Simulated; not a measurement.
**Strain and the gap of LuBi (zincblende)**

LuBi (zincblende), relaxed with r2SCAN. The symmetry is F-43m (No. 216, cubic); a = 6.925 Å in the conventional setting, 41.51 Å³ an atom. Around Lu lie 4 Bi at 3.00 Å; around Bi lie 4 Lu at 3.00 Å.

The axes x, y and z are those of this cell:
```xyz
2
Lattice="0.0000 3.4624 3.4624 3.4624 0.0000 3.4624 3.4624 3.4624 0.0000" Properties=species:S:1:pos:R:3 pbc="T T T"
Lu    0.0000    0.0000    0.0000
Bi    1.7312    1.7312    1.7312
```

Unstrained: r2SCAN gives a direct gap of 1.814 eV at X. HSE06 gives a direct gap of 2.138 eV at X. Meshes: r2SCAN 6×6×6, HSE06 4×4×4. Strains are changes of length per length. After each strain the atoms were relaxed again with r2SCAN within the symmetry that the strain leaves, so tilts or polar shifts that break it weren't tested; points keep the names that they have in the unstrained zone. No spin polarisation and no zero-point or thermal motion; the cell was built from a prototype and may be hypothetical.

Changes of the least gap in eV (an overlap counts as a negative gap):

| strain | volume change (%) | space group | r2SCAN | HSE06 | energy rise, r2SCAN (meV/atom) |
| --- | --- | --- | --- | --- | --- |
| epitaxial +3.97 % in the xy plane, free normal strain -7.91 % | -0.4 | I-4m2 | -0.286 | -0.306 | 4.5 |
| uniaxial +2.15 % along x | +2.2 | I-4m2 | -0.059 | -0.060 | 2.7 |
| uniaxial -3.57 % along z | -3.6 | I-4m2 | -0.130 | -0.138 | 6.9 |

Epitaxial +3.97 % in the xy plane, free normal strain -7.91 %. HSE06: the gap goes from 2.138 to 1.832 eV (-0.306 eV). Stress change with r2SCAN, compression positive: xx -0.31, yy -0.31, zz -0.01 GPa.

Uniaxial +2.15 % along x, other directions held. HSE06: the gap goes from 2.138 to 2.078 eV (-0.060 eV). Stress change with r2SCAN, compression positive: xx -0.92, yy -0.73, zz -0.73 GPa.

Uniaxial -3.57 % along z, other directions held. HSE06: the gap goes from 2.138 to 2.000 eV (-0.138 eV). Stress change with r2SCAN, compression positive: xx +1.43, yy +1.43, zz +1.52 GPa.

Spin-orbit coupling is left out; in compounds of Pb, Bi, Tl or Hg it can lower a gap by up to about 1 eV, split its edges or invert the bands.

The meshes of the hybrids are coarse, so their gaps aren't converged to the digits shown.

Wall-clock times with 2 atoms in the input: r2SCAN single point (4 runs), 5.3 to 11 s each; HSE06 single point (4 runs), 32 s to 1.7 min each. They ran on 2 to 4 threads (processor not recorded). This isn't a like-for-like benchmark. The program was a development build.
